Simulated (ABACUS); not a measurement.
Write the native input for ABACUS 3.10.1 that does the following.

| Property | Result |
| --- | --- |
| Task | single point |
| Functional | PBE |
| Potentials or basis | SG15 ONCV 1.2 PBE |
| Cutoff | 1211 eV |
| Density cutoff | 4844 eV |
| Basis | plane waves |
| k mesh | 9 × 9 × 9 |
| Occupations | fermi-dirac, width 0.05 eV |
| Spin | no spin polarisation |
| Radial cutoff of the potentials (pseudo_rcut) | 7 bohr |
| SCF threshold on the density | 1e-08 |
| Max SCF steps | 100 |
| Eigensolver | dav |
| Mixing | broyden |
| Mixing share | 0.7 |
| Symmetry key | 1 |

The system is PtRh.

```
Rh Pt
1.0
     0.00000    2.58333    2.58333
     2.58333    0.00000    2.58333
     2.58333    2.58333    0.00000
Rh Pt
1 1
Direct
  0.50000 0.50000 0.50000
  0.00000 0.00000 0.00000
```

The cell was built by a generator and needn't be a form met in nature.

These files were run (other wordings do the same):

INPUT

```
INPUT_PARAMETERS
suffix              PtRh
calculation         scf
basis_type          pw
pseudo_dir          ./
symmetry            1
dft_functional      pbe
ecutwfc             89
pseudo_rcut         7
nspin               1
nbands              22
ks_solver           dav
smearing_method     fd
smearing_sigma      0.00367493
scf_thr             1e-08
scf_nmax            100
mixing_type         broyden
mixing_beta         0.7
cal_force           1
cal_stress          1
kpar                4
```

STRU

```
ATOMIC_SPECIES
Rh 102.9055 Rh_ONCV_PBE-1.2.upf
Pt 195.0840 Pt_ONCV_PBE-1.2.upf

LATTICE_CONSTANT
1.8897261246

LATTICE_VECTORS
0.0000000000 2.5833300000 2.5833300000
2.5833300000 0.0000000000 2.5833300000
2.5833300000 2.5833300000 0.0000000000

ATOMIC_POSITIONS
Direct

Rh
0.0
1
0.5000000000 0.5000000000 0.5000000000 1 1 1

Pt
0.0
1
0.0000000000 0.0000000000 0.0000000000 1 1 1
```

KPT

```
K_POINTS
0
Gamma
9 9 9 0 0 0
```

Potentials or basis: SG15 ONCV 1.2 PBE, plane waves.

The run is started by

```sh
$ OMP_NUM_THREADS=1 mpirun -np 4 abacus > log
```

Results of the run:

| Quantity | Value |
| --- | --- |
| Pressure | 0.5 GPa |
| Band gap on the k mesh | none (metal or under the smearing width) |

Wall time 20 s on 4 MPI ranks on Intel(R) Xeon(R) Platinum 8375C CPU @ 2.90GHz (Ice Lake) (shared host), peak memory 0.4 GiB a rank.
